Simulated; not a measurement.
What DFT gives for CsTlCl3

```yaml
crystal:
  lattice:
    - [7.58549, 0.14273, -0.09309]
    - [-3.66913, 6.52303, 0.02286]
    - [-0.07965, -0.02339, 6.68484]
  atoms:
    - { symbol: Cs, position: [0.64982, 0.29076, 0.24310] }
    - { symbol: Cs, position: [0.30937, 0.65748, 0.75427] }
    - { symbol: Cl, position: [0.16306, 0.83112, 0.26227] }
    - { symbol: Cl, position: [0.32178, 0.17127, 0.74414] }
    - { symbol: Cl, position: [0.14833, 0.33155, 0.25289] }
    - { symbol: Cl, position: [0.84180, 0.15558, 0.74535] }
    - { symbol: Cl, position: [0.67339, 0.83344, 0.22822] }
    - { symbol: Cl, position: [0.85533, 0.65352, 0.75938] }
    - { symbol: Tl, position: [0.01029, 0.99638, 0.00059] }
    - { symbol: Tl, position: [0.99725, 0.00205, 0.47895] }
```

The numbers come from plane-wave PAW DFT: r2SCAN, no spin polarisation, 500 eV, 3×3×3 (shifted by 0.5, 0.5, 0.5 steps) k points, fermi-dirac occupations (width 0.1 eV). Nothing was relaxed.

**Question.** Where is the largest force?

**Answer.** The largest is on Cl3: 1.32 eV/Å, components (1.16, -0.62, -0.02). It makes 147° with the line to a nearest neighbour, Tl10 at 2.64 Å, pointing away from it.

**Question.** What happens at the Fermi level?

**Answer.** It is a metal, with about 7.4 states/eV a cell as the mean within 0.25 eV of the Fermi level, mostly Cl p (51 %) and Tl s (44 %).

**Question.** Is the cell too large or too small?

**Answer.** The pressure is 2.5 GPa (compression positive), so with the atoms held at these fractions the cell would first expand; the forces are large, so a full relaxation may end otherwise. The principal stresses 1.4, 2.9, 3.2 GPa differ, so its shape would change too.

**Question.** What do density and ELF say about some of the short contacts?

**Answer.** Cl–Tl at 2.64 Å: least valence density 0.36 e/Å³ and ELF 0.23 there. Cs–Cl at 3.43 Å: least valence density 0.08 e/Å³ and ELF 0.05 there. These are pseudo-fields; inside the PAW spheres they differ from the all-electron ones.

Origin: a known structure type with other elements, at an estimated volume, so it need not be a known compound. Caveats: many states at the Fermi level without spin polarisation, so a magnetic state may lie lower; the Fermi level lies in a narrow band between gaps, which spin or distortion may split; the k mesh is coarse if the cell is a metal.

Timing: the run behind this (10 atoms in its input) took 1.8 min (wall time) on one thread (processor not recorded). The program was a development build.
